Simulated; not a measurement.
## NiCl3: from a trial structure to a relaxed crystal

The calculation used an electronic-structure code, DFT PBE, scalar-relativistic, plane waves, PAW. Cutoff 420 eV, Γ-centred k mesh, Gaussian smearing, no spin polarisation in the final step.

The start puts NiCl3 on the ReO3 structure type (Pm-3m, No. 221), with Ni in place of Re, Cl in place of O, at a guessed volume.

```yaml
crystal:
  lattice:
    - [4.79765, 0.00000, 0.00000]
    - [0.00000, 4.79765, 0.00000]
    - [0.00000, 0.00000, 4.79765]
  atoms:
    - { symbol: Ni, position: [0.00000, 0.00000, 0.00000] }
    - { symbol: Cl, position: [0.50000, 0.00000, 0.00000] }
    - { symbol: Cl, position: [0.00000, 0.50000, 0.00000] }
    - { symbol: Cl, position: [0.00000, 0.00000, 0.50000] }
```

Cell and atoms relax at zero pressure; the relaxation can't lower the symmetry of the start. After a coarse first stage the cell is made exact in the group found at 0.06 Å.

Energies over the elements count from the elements' standard structures at the same level (Cl₂ as a molecule), with no empirical corrections.

(1) Describe the relaxed structure.

(2) What are its volume, energy, density and gap?

## Answers

(1) It keeps Pm-3m (No. 221). The result has the ReO3 structure. Conventional cell: a = 4.607 Å. Ni has 6 Cl at 2.30 Å; Cl has 2 Ni at 2.30 Å.

Space group Pm-3m (No. 221). a = 4.607 Å, b = 4.607 Å, c = 4.607 Å, α = 90.00°, β = 90.00°, γ = 90.00°
```
atom site symmetry x y z
  Ni    1a m-3m  0.0000  0.0000  0.0000
  Cl    3d    4/mm.m  0.5000  0.0000  0.0000
```

(2) The volume per atom is 24.44 Å³ and the density is 2.80 g/cm³. The energy over the elements is -0.26 eV/atom. The gap on the 10×10×10 mesh is 0 eV (a metal).

The final run used a 10×10×10 mesh on its 4-atom cell and 0.10 eV smearing. For metals, differences of a few meV/atom aren't resolved. A later test with randomly moved atoms lowered the energy by 39 meV/atom on a coarse mesh, so it isn't stable against such moves and is likely a saddle point held by symmetry.

Cost: 5 runs of about 11 core-minutes in all, on Intel Xeon 6975P-C (Granite Rapids) (shared hosts).